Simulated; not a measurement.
## Structure relaxation of NbH

Method: DFT PBE, scalar-relativistic, plane waves, PAW. Cutoff 420 eV, Γ-centred k mesh, Gaussian smearing, no spin polarisation in the final step.

This is the end of a relaxation of cell and atoms.

```
CELL_PARAMETERS angstrom
1.40622 -5.21055 0.00000
1.40622 5.21055 0.00000
0.00000 0.00000 2.90296
ATOMIC_POSITIONS crystal
Nb 0.87551 0.12449 0.75000
Nb 0.12449 0.87551 0.25000
H 0.67133 0.32867 0.75000
H 0.32867 0.67133 0.25000
```

Energies over the elements count from the elements' standard structures at the same level (H₂ as a molecule), with no empirical corrections.

Question: What space group does it have?

Answer: Cmcm (No. 63). Conventional cell: a = 2.812 Å, b = 10.421 Å, c = 2.903 Å. Around Nb lie 5 H at 2.08–2.13 Å; H is coordinated by 5 Nb at 2.08–2.13 Å.

Question: What is its formation energy per atom?

Answer: 0.05 eV/atom.

Question: Is it a metal?

Answer: Yes, bands cross the Fermi level on the 16×16×16 mesh.

The final run used a 16×16×16 mesh on its 4-atom cell and 0.10 eV smearing. For metals, differences of a few meV/atom aren't resolved. The cell came from a trial start, so NbH may not exist in this structure.

Timing: 5 timed runs behind this took 0.72 to 70 s of wall time each (median 4.8 s), on one thread of AMD EPYC 9R45 (Zen 5), where recorded. Of these: PBE single point, 0.72 s; PBE cell relaxation (2 runs), 16 to 70 s each. Each time covers all that its run computed. Some hosts were shared with other jobs. The program was a development build.
